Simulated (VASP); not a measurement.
# TePt (F-43m) in VASP: a series of runs

Runs on TePt. Level: PBE. Tasks: electric field gradients.

Everything below comes from runs of VASP 6.6.1. Logs are shortened: lines on timing, memory, paths and dates and some standing lists are left out, and cuts for length are marked.

## Step 1: Starting point

It takes space group F-43m (No. 216, cubic). The conventional cell has a = 6.031 Å, b = 6.031 Å, c = 6.031 Å, α = 90.00°, β = 90.00°, γ = 90.00°. Around Pt (site symmetry -43m) lie 4 Te at 2.61 Å. Around Te (site symmetry -43m) lie 4 Pt at 2.61 Å.

Measurements of this composition are mostly on another form, of space group No. 166.

## Step 2: Electric field gradients, PBE

The input, INCAR:

```
PREC     = Accurate       # precision mode
ENCUT    = 520            # plane-wave cutoff, eV
EDIFF    = 1E-8           # SCF threshold, eV
ISMEAR   = -1             # smearing method
SIGMA    = 0.05           # smearing width, eV
LREAL    = F              # projectors in reciprocal space
LASPH    = T              # aspherical terms in the spheres
NELM     = 100            # most SCF steps
ALGO     = Fast           # electronic algorithm
ISIF     = 2              # what is computed and relaxed
LWAVE    = F              # write WAVECAR
LCHARG   = F              # write CHGCAR
GGA      = PE             # functional
LEFG     = T            
NBANDS   = 15             # bands
```

The input, KPOINTS:

```
regular mesh
0
Gamma
  9 9 9
```

The input, POSCAR:

```
TePt
1.0
    0.0000000000      3.0156283354      3.0156283354
    3.0156283354      0.0000000000      3.0156283354
    3.0156283354      3.0156283354      0.0000000000
Pt Te
1 1
Direct
    0.0000000000      0.0000000000      0.0000000000
    0.2500000000      0.2500000000      0.2500000000
```

Potentials or basis: VASP PAW PBE potentials, release 64 (Pt, Te).

On the command line:

```bash
$ cat potpaw_PBE.64/Pt/POTCAR potpaw_PBE.64/Te/POTCAR > POTCAR
$ mpirun -np 1 vasp_std > vasp.out
```

OUTCAR:

```text
PREC = Accurate
   ENCUT = 520
   EDIFF = 1E-8
   ISMEAR = -1
   LREAL = F
   LASPH = T
   NELM = 100
   ISIF = 2
   GGA = PE

 ion  position               nearest neighbor table
   1  0.000  0.000  0.000-   2 2.61   2 2.61   2 2.61   2 2.61
   2  0.250  0.250  0.250-   1 2.61   1 2.61   1 2.61   1 2.61

  LATTYP: Found a face centered cubic cell.
 ALAT       =     6.0312566708

  Lattice vectors:

 A1 = (   0.0000000000,   3.0156283354,   3.0156283354)
 A2 = (   3.0156283354,   0.0000000000,   3.0156283354)
 A3 = (   3.0156283354,   3.0156283354,   0.0000000000)

Analysis of symmetry for initial positions (statically):
=====================================================================
 Subroutine PRICEL returns:
 Original cell was already a primitive cell.

 Routine SETGRP: Setting up the symmetry group for a
 face centered cubic supercell.

 Subroutine GETGRP returns: Found 24 space group operations
 (whereof 24 operations were pure point group operations)
 out of a pool of 48 trial point group operations.

The static configuration has the point symmetry T_d .

Analysis of symmetry for dynamics (positions and initial velocities):
=====================================================================
 Subroutine PRICEL returns:
 Original cell was already a primitive cell.

 Routine SETGRP: Setting up the symmetry group for a
 face centered cubic supercell.

 Subroutine GETGRP returns: Found 24 space group operations
 (whereof 24 operations were pure point group operations)
 out of a pool of 48 trial point group operations.

The dynamic configuration has the point symmetry T_d .

 Subroutine INISYM returns: Found 24 space group operations
 (whereof 24 operations are pure point group operations),
 and found     1 'primitive' translations

----------------------------------------------------------------------------------------

                                     Primitive cell

  volume of cell :      54.8483

  direct lattice vectors                    reciprocal lattice vectors
     0.000000000  3.015628335  3.015628335    -0.165802925  0.165802925  0.165802925
     3.015628335  0.000000000  3.015628335     0.165802925 -0.165802925  0.165802925
     3.015628335  3.015628335  0.000000000     0.165802925  0.165802925 -0.165802925

  length of vectors
     4.264742491  4.264742491  4.264742491     0.287179091  0.287179091  0.287179091

  position of ions in fractional coordinates (direct lattice)
     0.000000000  0.000000000  0.000000000
     0.250000000  0.250000000  0.250000000

  ion indices of the primitive-cell ions
   primitive index   ion index
                 1           1
                 2           2

----------------------------------------------------------------------------------------

 KPOINTS: regular mesh

Automatic generation of k-mesh.
 Grid dimensions read from file:
 generate k-points for:    9    9    9

 Generating k-lattice:

  Cartesian coordinates                     Fractional coordinates (reciprocal lattice)
    -0.018422547  0.018422547  0.018422547     0.111111111  0.000000000  0.000000000
     0.018422547 -0.018422547  0.018422547     0.000000000  0.111111111  0.000000000
     0.018422547  0.018422547 -0.018422547     0.000000000  0.000000000  0.111111111

  Length of vectors
     0.031908788  0.031908788  0.031908788

  Shift w.r.t. Gamma in fractional coordinates (k-lattice)
     0.000000000  0.000000000  0.000000000

 Subroutine IBZKPT returns following result:
 ===========================================

 Found     35 irreducible k-points:

 Following reciprocal coordinates:
            Coordinates               Weight
  0.000000  0.000000  0.000000      1.000000
  0.111111  0.000000  0.000000      8.000000
  0.222222  0.000000  0.000000      8.000000
  0.333333  0.000000  0.000000      8.000000
  0.444444  0.000000  0.000000      8.000000
  0.111111  0.111111  0.000000      6.000000
[... 16 lines left out ...]
 -0.333333  0.333333  0.000000     12.000000
  0.444444  0.444444  0.000000      6.000000
 [... further k-points ...]
   k-points           NKPTS =     35   k-points in BZ     NKDIM =     35   number of bands    NBANDS=     15
   number of dos      NEDOS =    301   number of ions     NIONS =      2
   total plane-waves  NPLWV =  32768
   dimension x,y,z NGX =    32 NGY =   32 NGZ =   32
   dimension x,y,z NGXF=    64 NGYF=   64 NGZF=   64
   ions per type =               1   1
   NGX,Y,Z   is equivalent  to a cutoff of  12.47, 12.47, 12.47 a.u.
   NGXF,Y,Z  is equivalent  to a cutoff of  24.95, 24.95, 24.95 a.u.
 SYSTEM =  unknown system
   PREC   = accura    normal or accurate (medium, high low for compatibility)
   ISTART =      0    job   : 0-new  1-cont  2-samecut
   ICHARG =      2    charge: 1-file 2-atom 10-const
   ISPIN  =      1    spin polarized calculation?
   LNONCOLLINEAR =      F non collinear calculations
   LSORBIT =      F    spin-orbit coupling
   LASPH  =      T    aspherical Exc in radial PAW
   ENCUT  =  520.0 eV  38.22 Ry    6.18 a.u.   7.93  7.93  7.93*2*pi/ulx,y,z
   NELM   =    100;   NELMIN=  2; NELMDL= -5     # of ELM steps
   EDIFF  = 0.1E-07   stopping-criterion for ELM
   LREAL  =      F    real-space projection
   EDIFFG = 0.1E-06   stopping-criterion for IOM
   NSW    =      0    number of steps for IOM
   IBRION =     -1    ionic relax: 0-MD 1-quasi-New 2-CG
   NFREE  =      0    steps in history (QN), initial steepest desc. (CG)
   ISIF   =      2    stress and relaxation
   ISYM   =      2    0-nonsym 1-usesym 2-fastsym
   POTIM  = 0.5000    time-step for ionic-motion
   TEBEG  =    0.0;   TEEND  =   0.0 temperature during run
   PSTRESS=    0.0 pullay stress
   NELECT =      16.0000    total number of electrons
   NUPDOWN=      -1.0000    fix difference up-down
   EMIN   =  10.00;   EMAX   =-10.00  energy-range for DOS
   EFERMI =   0.00;   METHOD = LEGACY
   ISMEAR =    -1;   SIGMA  =   0.05  broadening in eV -4-tet -1-fermi 0-gaus
   EFERMI_NEDOS =   21; number of points for ismear=-14 and -15
   IALGO  =     68    algorithm
   IMIX   =      4    mixing-type and parameters
     AMIX     =   0.40;   BMIX     =  1.00
     AMIX_MAG =   1.60;   BMIX_MAG =  1.00
  volume/ion in A,a.u.               =      27.42       185.07
  Fermi-wavevector in a.u.,A,eV,Ry     =   1.085743  2.051757 16.039061  1.178838
  Thomas-Fermi vector in A             =   2.221864
   LORBIT       =      0    0 simple, 1 ext, 2 COOP (PROOUT), +10 PAW based schemes
   GGA     = PE    functional components
   LHFCALC =     F    Hartree Fock is set to
   AEXX    =    0.0000 exact exchange contribution
   IVDW    =     0    specifies the selected vdW correction
   LEPSILON=     F    determine dielectric tensor
   LRPA    =     F    only Hartree local field effects (RPA)
 non-spin polarized calculation
 RMM-DIIS sequential band-by-band and
  energy-cutoff  :      520.00
  volume of cell :       54.85
 maximum number of plane-waves:      1486
   NGX = 15   NGY = 15   NGZ = 15

 number of electron      16.0000002 magnetization

 Free energy of the ion-electron system (eV)
  ---------------------------------------------------
  ext. energy  EPLUGINS =         0.00000000
  ---------------------------------------------------
  free energy    TOTEN  =        -9.45996827 eV

  energy without entropy =       -9.44814728  energy(sigma->0) =       -9.45405778

 E-fermi :   6.1436     XC(G=0):  -9.7754

 val. band max:        6.1113881855   @ k =   0.4444   0.3333   0.1111
 cond. band min:       6.1876431999   @ k =  -0.4444   0.2222   0.0000
 fundamental gap:      0.0762550144
 Fermi energy:         6.1436129383

 k-point     1 :       0.0000    0.0000    0.0000
  band No.  band energies     occupation
      1      -6.6836      2.00000
      2       1.2410      2.00000
      3       1.2410      2.00000
      4       1.2410      2.00000
      5       3.3028      2.00000
      6       3.3028      2.00000
      7       7.8483      0.00000
      8       8.6608      0.00000
      9       8.6608      0.00000
     10       8.6608      0.00000
     11      11.7370      0.00000
     12      11.7370      0.00000
     13      11.7370      0.00000
     14      14.4873      0.00000
     15      17.2097      0.00000

 k-point     2 :       0.1111    0.0000    0.0000
  band No.  band energies     occupation
      1      -6.5965      2.00000
      2       1.1414      2.00000
      3       1.2811      2.00000
      4       1.2811      2.00000
      5       3.2885      2.00000
      6       3.2885      2.00000
      7       7.1641      0.00000
      8       8.4194      0.00000
      9       8.4194      0.00000
     10       8.8393      0.00000
     11      11.6770      0.00000
     12      11.9936      0.00000
     13      11.9936      0.00000
     14      15.3201      0.00000
     15      16.5958      0.00000

 k-point     3 :       0.2222    0.0000    0.0000
  band No.  band energies     occupation
      1      -6.3629      2.00000
      2       0.9180      2.00000
      3       1.3778      2.00000
      4       1.3778      2.00000
      5       3.2754      2.00000
      6       3.2754      2.00000
      7       5.7915      1.99825
      8       7.8806      0.00000
      9       7.8806      0.00000
     10       8.9915      0.00000
     11      12.2551      0.00000
     12      12.4886      0.00000
     13      12.4886      0.00000
     14      15.3843      0.00000
     15      16.2893      0.00000
[... 343 lines left out ...]
 k-point    23 :      -0.3333    0.3333    0.0000
  band No.  band energies     occupation
      1      -5.6007      2.00000
      2       0.7334      2.00000
      3       1.4276      2.00000
      4       1.8473      2.00000
      5       2.9989      2.00000
      6       3.2970      2.00000
      7       4.2788      2.00000
      8       4.5386      2.00000
      9       6.0473      1.74587
     10      10.5388      0.00000
     11      12.2229      0.00000
     12      14.3254      0.00000
     13      14.8545      0.00000
     14      15.5800      0.00000
     15      17.0977      0.00000

 k-point    24 :       0.4444    0.4444    0.0000
  band No.  band energies     occupation
      1      -5.5604      2.00000
      2       0.1305      2.00000
      3       2.1345      2.00000
      4       2.1345      2.00000
      5       3.2067      2.00000
      6       3.5325      2.00000
      7       3.8718      2.00000
      8       4.9631      2.00000
      9       4.9631      2.00000
     10      10.1378      0.00000
     11      10.4603      0.00000
     12      16.1513      0.00000
     13      16.9861      0.00000
     14      16.9861      0.00000
     15      17.0906      0.00000

 [... further k-points ...]

------------------------ aborting loop because EDIFF is reached ----------------------------------------

  FORCE on cell =-STRESS in cart. coord.  units (eV):
  Direction    XX          YY          ZZ          XY          YZ          ZX
  --------------------------------------------------------------------------------------
  -------------------------------------------------------------------------------------
  Total       -0.0828138     -0.0828138     -0.0828138      0.0000000     -0.0000000      0.0000000
  in kB       -2.4190789     -2.4190789     -2.4190789      0.0000000     -0.0000000      0.0000000
  external PRESSURE =      -2.4190789 kB  Pullay stress =       0.0000000 kB

 VOLUME and BASIS-vectors are now :
 -----------------------------------------------------------------------------
  energy-cutoff  :      520.00
  volume of cell :       54.85
      direct lattice vectors                 reciprocal lattice vectors
     0.000000000  3.015628335  3.015628335    -0.165802925  0.165802925  0.165802925
     3.015628335  0.000000000  3.015628335     0.165802925 -0.165802925  0.165802925
     3.015628335  3.015628335  0.000000000     0.165802925  0.165802925 -0.165802925

 POSITION                                       TOTAL-FORCE (eV/Angst)
 -----------------------------------------------------------------------------------
      0.00000      0.00000      0.00000         0.000000      0.000000      0.000000
      1.50781      1.50781      1.50781        -0.000000     -0.000000     -0.000000
 -----------------------------------------------------------------------------------
    total drift:                               -0.000000     -0.000000     -0.000000

  FREE ENERGIE OF THE ION-ELECTRON SYSTEM (eV)
  ---------------------------------------------------
  free  energy   TOTEN  =        -9.4599682749 eV

  energy  without entropy=       -9.4481472790  energy(sigma->0) =       -9.45405778

 Electric field gradients (V/A^2)
---------------------------------------------------------------------
 ion       V_xx      V_yy      V_zz      V_xy      V_xz      V_yz
---------------------------------------------------------------------
   1       0.000    -0.000    -0.000    -0.000    -0.000    -0.000
   2      -0.000    -0.000    -0.000     0.000     0.000     0.000
---------------------------------------------------------------------

 Electric field gradients after diagonalization (V/A^2)
 (convention: |V_zz| > |V_xx| > |V_yy|)
----------------------------------------------------------------------
 ion       V_xx      V_yy      V_zz     asymmetry (V_yy - V_xx)/ V_zz
----------------------------------------------------------------------
   1       0.000     0.000    -0.000       0.000
   2      -0.000    -0.000     0.000       0.000
----------------------------------------------------------------------

           NMR quadrupolar parameters

 Cq : quadrupolar parameter    Cq=e*Q*V_zz/h
 eta: asymmetry parameters     (V_yy - V_xx)/ V_zz
 Q  : nuclear electric quadrupole moment in mb (millibarn)
----------------------------------------------------------------------
 ion       Cq(MHz)       eta       Q (mb)
----------------------------------------------------------------------
   1      -0.000       0.000       1.000
   2       0.000       0.000       1.000
----------------------------------------------------------------------
```

It took 15 s on 1 thread of Intel Xeon 6975P-C (Granite Rapids), shared host; peak memory 0.19 GiB.

Results:

| Quantity | Value |
| --- | --- |
| Free energy | -9.4600 eV |
| Pressure | -0.2 GPa |
| Band gap on the k mesh | none (metal or under the smearing width) |

Levels at points of the mesh, in eV from the Fermi level:
```
           k point  band 4  band 5  band 6  band 7  band 8  band 9  band 10  band 11  band 12  band 13
(0.00, 0.00, 0.00)   -4.90   -2.84   -2.84    1.70    2.52    2.52     2.52     5.59     5.59     5.59
```

Electric field gradients, principal values (V/Å²):
```
atom    Vxx    Vyy    Vzz
1 Pt  0.000  0.000  0.000
2 Te  0.000  0.000  0.000
```

Spin-orbit coupling is left out, which matters for the levels of Pt, Te.

## Step 3: Electric field gradients, PBE (volume scaled by 1.02, PAW files)

The input, INCAR:

```
ALGO     = Normal         # electronic algorithm
EDIFF    = 1E-8           # SCF threshold, eV
ENCUT    = 520            # plane-wave cutoff, eV
GGA      = PE             # functional
ISIF     = 2              # what is computed and relaxed
ISMEAR   = -1             # smearing method
LASPH    = T              # aspherical terms in the spheres
LCHARG   = F              # write CHGCAR
LEFG     = T            
LREAL    = F              # projectors in reciprocal space
LWAVE    = F              # write WAVECAR
NBANDS   = 15             # bands
NELM     = 80             # most SCF steps
PREC     = Accurate       # precision mode
SIGMA    = 0.05           # smearing width, eV
```

The input, KPOINTS:

```
k-points
0
Gamma
  9 9 9
```

The input, POSCAR:

```
TePt
1.0
    0.0000000000      3.0355999660      3.0355999660
    3.0355999660      0.0000000000      3.0355999660
    3.0355999660      3.0355999660      0.0000000000
Pt Te
1 1
Direct
    0.0000000000      0.0000000000      0.0000000000
    0.2500000000      0.2500000000      0.2500000000
```

Potentials or basis: VASP PAW PBE potentials, release 64 (Pt, Te).

On the command line:

```bash
$ cat potpaw_PBE.64/Pt/POTCAR potpaw_PBE.64/Te/POTCAR > POTCAR
$ mpirun -np 1 vasp_std > vasp.out
```

OUTCAR:

```text
EDIFF = 1E-8
   ENCUT = 520
   GGA = PE
   ISIF = 2
   ISMEAR = -1
   LASPH = T
   LREAL = F
   NELM = 80
   PREC = Accurate

 ion  position               nearest neighbor table
   1  0.000  0.000  0.000-   2 2.63   2 2.63   2 2.63   2 2.63
   2  0.250  0.250  0.250-   1 2.63   1 2.63   1 2.63   1 2.63

  LATTYP: Found a face centered cubic cell.
 ALAT       =     6.0711999320

  Lattice vectors:

 A1 = (   0.0000000000,   3.0355999660,   3.0355999660)
 A2 = (   3.0355999660,   0.0000000000,   3.0355999660)
 A3 = (   3.0355999660,   3.0355999660,   0.0000000000)

Analysis of symmetry for initial positions (statically):
=====================================================================
 Subroutine PRICEL returns:
 Original cell was already a primitive cell.

 Routine SETGRP: Setting up the symmetry group for a
 face centered cubic supercell.

 Subroutine GETGRP returns: Found 24 space group operations
[... 619 lines left out ...]
  volume of cell :       55.95
      direct lattice vectors                 reciprocal lattice vectors
     0.000000000  3.035599966  3.035599966    -0.164712085  0.164712085  0.164712085
     3.035599966  0.000000000  3.035599966     0.164712085 -0.164712085  0.164712085
     3.035599966  3.035599966  0.000000000     0.164712085  0.164712085 -0.164712085

 POSITION                                       TOTAL-FORCE (eV/Angst)
 -----------------------------------------------------------------------------------
      0.00000      0.00000      0.00000         0.000000      0.000000      0.000000
      1.51780      1.51780      1.51780        -0.000000     -0.000000     -0.000000
 -----------------------------------------------------------------------------------
    total drift:                               -0.000000     -0.000000     -0.000000

  FREE ENERGIE OF THE ION-ELECTRON SYSTEM (eV)
  ---------------------------------------------------
  free  energy   TOTEN  =        -9.4530780318 eV

  energy  without entropy=       -9.4405192356  energy(sigma->0) =       -9.44679863

 Electric field gradients (V/A^2)
---------------------------------------------------------------------
 ion       V_xx      V_yy      V_zz      V_xy      V_xz      V_yz
---------------------------------------------------------------------
   1       0.000     0.000    -0.000    -0.000    -0.000    -0.000
   2       0.000    -0.000    -0.000     0.000     0.000     0.000
---------------------------------------------------------------------

 Electric field gradients after diagonalization (V/A^2)
 (convention: |V_zz| > |V_xx| > |V_yy|)
----------------------------------------------------------------------
 ion       V_xx      V_yy      V_zz     asymmetry (V_yy - V_xx)/ V_zz
----------------------------------------------------------------------
   1       0.000     0.000    -0.000       0.000
   2      -0.000    -0.000     0.000       0.000
----------------------------------------------------------------------

           NMR quadrupolar parameters

 Cq : quadrupolar parameter    Cq=e*Q*V_zz/h
 eta: asymmetry parameters     (V_yy - V_xx)/ V_zz
 Q  : nuclear electric quadrupole moment in mb (millibarn)
----------------------------------------------------------------------
 ion       Cq(MHz)       eta       Q (mb)
----------------------------------------------------------------------
   1      -0.000       0.000       1.000
   2       0.000       0.000       1.000
----------------------------------------------------------------------
```

Run time: 12 s. Hardware: 1 thread of Intel Xeon 6975P-C (Granite Rapids), shared host; peak memory 0.19 GiB.

What came out:

* Free energy: -9.4531 eV
* Pressure: -1.8 GPa
* Band gap on the k mesh: none (metal or under the smearing width)

Electric field gradients, principal values (V/Å²):
```csv
atom,Vxx,Vyy,Vzz
1 Pt,0.000,0.000,0.000
2 Te,0.000,0.000,0.000
```

Spin-orbit coupling is left out, which matters for the levels of Pt, Te.
